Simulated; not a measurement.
**Computed Hubbard U of GdMg under several protocols (linear response)**

```cif
data_structure
_symmetry_space_group_name_H-M 'Pm-3m'
_symmetry_Int_Tables_number 221
_cell_length_a 3.8240
_cell_length_b 3.8240
_cell_length_c 3.8240
_cell_angle_alpha 90.000
_cell_angle_beta 90.000
_cell_angle_gamma 90.000
_cell_volume 55.92
loop_
_atom_site_label
_atom_site_type_symbol
_atom_site_symmetry_multiplicity
_atom_site_Wyckoff_symbol
_atom_site_fract_x
_atom_site_fract_y
_atom_site_fract_z
_atom_site_occupancy
Gd1 Gd 1 a 0.00000 0.00000 0.00000 1
Mg1 Mg 1 b 0.50000 0.50000 0.50000 1
```

Plane waves and PAW, scalar-relativistic (no spin–orbit coupling), 6×6×6 k-mesh, space group Pm-3m; spin: collinear, parallel start. U acts on the Gd 4f shell and is computed by perturbation theory on the q mesh given, once.

**Question.** Which U does each protocol give?

**Answer.** 
| functional | mode | start | q mesh | projectors | cutoff (eV) | U (eV) | occupation in the last response cycle | gap with U | largest moment with U (μB) |
| --- | --- | --- | --- | --- | --- | --- | --- | --- | --- |
| PBE | one shot | U = 0 | 2×2×2 | all electron orthogonalised atomic | 420 | Gd 4f: 4.52 | 7.11 | zero (metallic on this mesh) | 7.37 |
| PBE | one shot | U = 0 | 3×3×3 | all electron orthogonalised atomic | 420 | Gd 4f: 4.64 | 7.11 | zero (metallic on this mesh) | 7.37 |
| PBE | one shot | U = 0 | 2×2×2 | orthogonalised atomic | 420 | Gd 4f: 3.93 | 7.11 | zero (metallic on this mesh) | 7.37 |

U is the difference of the inverse responses of the shell's occupation to a shift of its level, χ0⁻¹ − χ⁻¹. For the run that gives 3.93 eV: 1/(-0.3444) − 1/(-0.1461) = -2.90 + 6.84 = 3.94 eV (rounding, and the run's inverting the responses of all sites together, shift the last digit). χ0 is the response at fixed potentials; the self-consistent χ is smaller in size, because the electrons' repulsion opposes the change. With all else alike, changing the q mesh from 2×2×2 to 3×3×3 moves U by +0.12 eV; changing the projectors from all electron orthogonalised atomic to orthogonalised atomic moves U by -0.59 eV. The values for Gd 4f spread over 0.7 eV, so a U holds for its own projectors and protocol alone. Of 5 runs of this kind 2 are left out: 1 didn't converge, 1 is in doubt (a U out of range, a response too weak to invert, a state that may not be the lowest or a known fault).

Caveats: U still moves with the q mesh, and no finer one shows it settled; filled bands differ between k-points; near a full or half-full shell U depends strongly on the state from which it is measured; only parallel moments were run, and the real order may differ; the cell was built on a prototype listed for this compound, which may not be its ambient form.

Timing: 3 timed runs behind this (inputs of 2 atoms) took 15 to 22 s of wall time each, on 4 threads of Arm Neoverse V2. Launch command: `dft run input.yaml --threads 4 --pin off --max-ram 6144MiB --backend cpu --events-out ev --progress --plain --runs-dir out`. The hosts were shared, so the times are rough. The program was a development build.
